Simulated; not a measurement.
# CsI under compression and expansion

```cif
data_structure
_symmetry_space_group_name_H-M 'Fm-3m'
_symmetry_Int_Tables_number 225
_cell_length_a 7.8542
_cell_length_b 7.8542
_cell_length_c 7.8542
_cell_angle_alpha 90.000
_cell_angle_beta 90.000
_cell_angle_gamma 90.000
_cell_volume 484.51
loop_
_atom_site_label
_atom_site_type_symbol
_atom_site_symmetry_multiplicity
_atom_site_Wyckoff_symbol
_atom_site_fract_x
_atom_site_fract_y
_atom_site_fract_z
_atom_site_occupancy
Cs1 Cs 4 a 0.00000 0.00000 0.00000 1
I1 I 4 b 0.50000 0.00000 0.00000 1
```

The runs use the primitive cell with vectors (0.000, 3.927, 3.927), (3.927, 0.000, 3.927), (3.927, 3.927, 0.000) Å, to which the k mesh refers.

The structure comes from a relaxation in the same program, started in the rocksalt type, and has space group Fm-3m. Whether it is a known phase or the ground state wasn't checked.

Spin–orbit coupling is left out, though it moves levels of the heavy atoms by tenths of an eV or more.

Levels of theory: DFT, PBE, all-electron LAPW, scalar-relativistic; DFT, PBE, PAW with the program's default frozen-core files, scalar-relativistic.

For LAPW: a Γ-centred 9×9×9 k mesh, Fermi–Dirac smearing of 0.05 eV, basis error target 0.25 meV/atom, no spin polarisation. PAW takes a cutoff of 420 eV at this cell. The runs share mesh, smearing and spin set-up. Plane-wave (PAW) pressures include the program's estimate of the Pulay term.

The cell above is scaled evenly, with fractional coordinates and shape held.

```
V/V(cell)  V (Å³/atom)  P, LAPW (GPa)  P, PAW (GPa)  gap on the k mesh, LAPW (eV)
   0.9405       56.961           0.60          0.60                          4.00
   0.9700       58.747           0.28          0.28                          3.93
   1.0000       60.564           0.01          0.00                          3.87
   1.0300       62.381          -0.22         -0.22                          3.81
   1.0600       64.198          -0.41         -0.41                          3.75
```

Q: What do Birch–Murnaghan fits to the pressures give?

A: LAPW: V0 = 60.60 Å³/atom, B0 = 8 GPa, B0′ = 5.1; PAW: V0 = 60.60 Å³/atom, B0 = 8 GPa, B0′ = 5.1.

PAW's V0 lies -0.01 % from the all-electron value and its B0 0.0 %. Symmetry fixes shape and coordinates here, so this is the relaxed modulus.

Run times: 10 timed runs behind this (inputs of 2 atoms) needed 5.9 to 19 s of wall time each (median 9.8 s), on one thread of Arm Neoverse V2. Launch command: `dft run input.yaml --threads 1 --pin off --max-ram 2048MiB --backend cpu --events-out ev --progress --plain --runs-dir out`. The hosts were shared, so the times are rough. The program was a development build.
